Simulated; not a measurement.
Input

```yaml
crystal:
  lattice:
    - [4.5663650647, 0.0, 0.0]
    - [-2.2831825324, 3.954588149, 0.0]
    - [0.0, 0.0, 2.9319610779]
  atoms:
    - { symbol: Ga, position: [0.0, 0.0, 0.0] }
    - { symbol: Ga, position: [0.3333333333, 0.6666666667, 0.5] }
    - { symbol: Ga, position: [0.6666666667, 0.3333333333, 0.5] }
hamiltonian:
  xc: rpbe
  pseudopotentials:
    kind: paw
    paw:
      Ga: "pseudopotentials/Ga.paw"
basis:
  ecutwfc: 420
  fft_grid_basis: typed
kpoints:
  mp_grid: { grid: [9, 9, 12], shift: [0, 0, 0] }
magnetization:
  spin_polarized: false
scf:
  occupations: { method: fermi_dirac, width: 0.1 }
  lower_state_search: "off"
output:
  stress: true
```

and its output:

```
Engine: dft, x86_64-unknown-linux-gnu
Pseudopotentials: kind: paw
Pseudopotential: Ga, paw, valence charge 13, recommended cutoff 420 eV (normal) 
Functional definition: RPBE
  parameter kappa = 0.804
  parameter beta = 0.06672455060314922
  exchange = rpbe_x(kappa = kappa, mu = beta*pi^2/3)
  correlation = pbe_c(beta = beta)
Crystal: 3 atoms, lattice volume = 52.946 Å³
Basis set: ecut = 420 eV, 1023 PW (Γ)
Bands: 24, of which v1, the nominal top of the filled ones, is band 20 counted from 1 (19 counted from 0)
Symmetry: 24 space group operations
Space group: P6/mmm (ITA 191), of the structure as read, at distance tolerance 3.8e-5 Å
k-points: 84 of 972
Non-local potential: Ga, projectors of the file, l = 0: 2, l = 1: 2, l = 2: 3, l = 3: 1
PAW form: soft (Blöchl's): semilocal exchange-correlation on the pseudo side does not see the compensation charge
PAW frozen core: Ga, regenerated for the run's functional, and the local potential with it (the file was generated under x = pbe(κ = 0.804, μ = 0.2195149727645171), c = pbe(β = 0.06672455060314922))
PAW one-centre angular grid: Ga, 590 points (default); XC on 64 Gauss nodes
Initial density: superposition of atomic densities (neutral atoms: chi_scale 0, normalization atom), corrected by the library's trained network
Initial wavefunctions: pseudopotential atomic-orbital guess
Functional: x = rpbe, c = pbe(β = 0.06672455060314922)
SCF iter   1: F=—  HF=-11365.541653 eV  |F-HF|=—  |Δ(HF+E_count)|=         —  Δρ=5.00e-3  dr2=4.42e-3  ethr=1.77e-3  ⟨swp⟩=5.2  Hψ=8132  notcnv=0
SCF iter   2: F=—  HF=-11365.539708 eV  |F-HF|=—  |Δ(HF+E_count)|=   1.95e-3  Δρ=1.62e-3  dr2=9.32e-4  ethr=1.13e-5  ⟨swp⟩=2.0  Hψ=4037  notcnv=0
SCF iter   3: F=—  HF=-11365.539533 eV  |F-HF|=—  |Δ(HF+E_count)|=   1.75e-4  Δρ=1.13e-3  dr2=2.56e-4  ethr=2.39e-6  ⟨swp⟩=2.0  Hψ=3475  notcnv=0
SCF iter   4: F=—  HF=-11365.539581 eV  |F-HF|=—  |Δ(HF+E_count)|=   4.76e-5  Δρ=5.58e-4  dr2=1.05e-4  ethr=6.56e-7  ⟨swp⟩=2.7  Hψ=3510  notcnv=0
SCF iter   5: F=—  HF=-11365.539561 eV  |F-HF|=—  |Δ(HF+E_count)|=   2.04e-5  Δρ=1.58e-4  dr2=6.41e-6  ethr=2.68e-7  ⟨swp⟩=2.3  Hψ=3205  notcnv=0
SCF iter   6: F=—  HF=-11365.539560 eV  |F-HF|=—  |Δ(HF+E_count)|=   7.61e-7  Δρ=2.36e-5  dr2=1.42e-7  ethr=1.64e-8  ⟨swp⟩=2.0  Hψ=3632  notcnv=0
SCF iter   7: F=-11365.539560 eV  HF=-11365.539560 eV  |F-HF|=2.01e-8  |Δ(HF+E_count)|=   8.06e-8  Δρ=6.93e-6  dr2=1.26e-8  ethr=2.56e-10  ⟨swp⟩=4.5  Hψ=7607  notcnv=0
SCF 1 converged in 7 iterations: F = -11365.539560 eV  dr2 = 1.26e-8
SCF converged after 7 iterations
Free energy (F): -11365.539560 eV
Harris-Foulkes:  -11365.539560 eV  (|F-HF|=2.01e-8)
Internal energy: -11365.490423 eV  (E = F + TS)
E sigma→0 (E₀):  -11365.514991 eV
Entropy (-TS):   -0.049137 eV (-16.379 meV/atom)
Fermi energy:    10.764129 eV
--- Per-component energies (eV) ---
  E_band       = -68.003694
  E_kinetic    = 345.664468
  E_local      = -5219.632562  (includes V_loc(G=0)·N_el)
  E_nonlocal   = 1266.457552
  E_hartree    = 2464.293929
  E_xc         = -209.393733
  E_vxc        = -175.397534  (∫ρ·V_xc dr)
  E_paw        = -5973.216662  (= ΣΔE_a)
  E_vpaw       = -1213.693551  (= ΣTr[D̂ρ^β])
  E_aug_tail   = -0.000293  (compensation charges beyond the density's cutoff)
  E_ewald      = -4039.290913
  E_core_change = -0.372209  (= ΣΔE_core)
  E_smearing   = -0.049137  (= −TS)
  E_closure    = -0.000000  (closes the sum)
  Σ components = -11365.539560   (vs F -11365.539560, Δ=0.00e0)
--- Stress (GPa, compression-positive) ---
        7.877595       0.000000       0.000000
        0.000000       7.877595       0.000000
        0.000000       0.000000       6.513631
  P = ⅓ Tr σ = 7.4229 GPa (74.229 kbar)
```

Cost: the RPBE equation of state behind this (3 atoms in its input) took 2.1 s (wall time) on 2 threads of Intel Xeon Platinum 8375C (Ice Lake). The host was shared, and the program was a development build.
